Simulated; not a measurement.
Notes on PaCl4

```yaml
crystal:
  lattice:
    - [-4.23304, 4.20179, 3.78696]
    - [4.17172, -4.20946, 3.72690]
    - [4.23232, 4.20875, -3.79556]
  atoms:
    - { symbol: Cl, position: [0.37288, 0.80435, 0.57651] }
    - { symbol: Cl, position: [0.80237, 0.74723, 0.43963] }
    - { symbol: Cl, position: [0.74191, 0.80545, 0.94384] }
    - { symbol: Cl, position: [0.79470, 0.33951, 0.04307] }
    - { symbol: Cl, position: [0.65276, 0.21630, 0.44201] }
    - { symbol: Cl, position: [0.20437, 0.64466, 0.94175] }
    - { symbol: Cl, position: [0.23793, 0.17588, 0.04023] }
    - { symbol: Cl, position: [0.18688, 0.26438, 0.54353] }
    - { symbol: Pa, position: [0.10922, 0.86501, 0.23816] }
    - { symbol: Pa, position: [0.85696, 0.10597, 0.74415] }
```

Level: r2SCAN, no spin polarisation; 500 eV; 3×3×3 (shifted by 0, 0.5, 0 steps) mesh; fermi-dirac occupations (width 0.1 eV); the program, fixed geometry.

(1) Is the cell too large or too small?

(2) Metal or insulator?

(3) Which atom feels the largest force, and which way?

(4) Describe some of the short contacts.

(5) What is the formation energy?

Origin: a known structure type with other elements, at an estimated volume, so it need not be a known compound. Caveats: many states at the Fermi level without spin polarisation, so a magnetic state may lie lower; the Fermi level lies in a narrow band between gaps, which spin or distortion may split; the k mesh is coarse if the cell is a metal.

Results:

(1) The pressure is 1.2 GPa (compression positive), so with the atoms held at these fractions the cell would first expand; the forces are large, so a full relaxation may end otherwise. The principal stresses 0.3, 1.5, 1.9 GPa differ, so its shape would change too.

(2) It is a metal on this mesh, though the bands barely overlap, with about 13 states/eV a cell as the mean within 0.25 eV of the Fermi level, mostly Pa f (96 %).

(3) The largest is on Pa10: 1.42 eV/Å, components (-0.16, -0.83, 1.14). It makes 106° with the line to a nearest neighbour, Cl4 at 2.55 Å.

(4) Cl–Pa at 2.55 Å: least valence density 0.57 e/Å³ and ELF 0.35 there. Cl–Cl at 3.04 Å: least valence density 0.16 e/Å³ and ELF 0.10 there. Both are smooth PAW fields, read partly inside the augmentation spheres.

(5) -2.10 eV an atom against the elements' usual phases (free molecules for gases, crystals otherwise, with no correction for O₂ or N₂), so it is bound against them; other compounds may still compete. Relaxing would lower it.

Timing: the run behind this (10 atoms in its input) took 3.6 min on one thread (processor not recorded). The program was a development build.
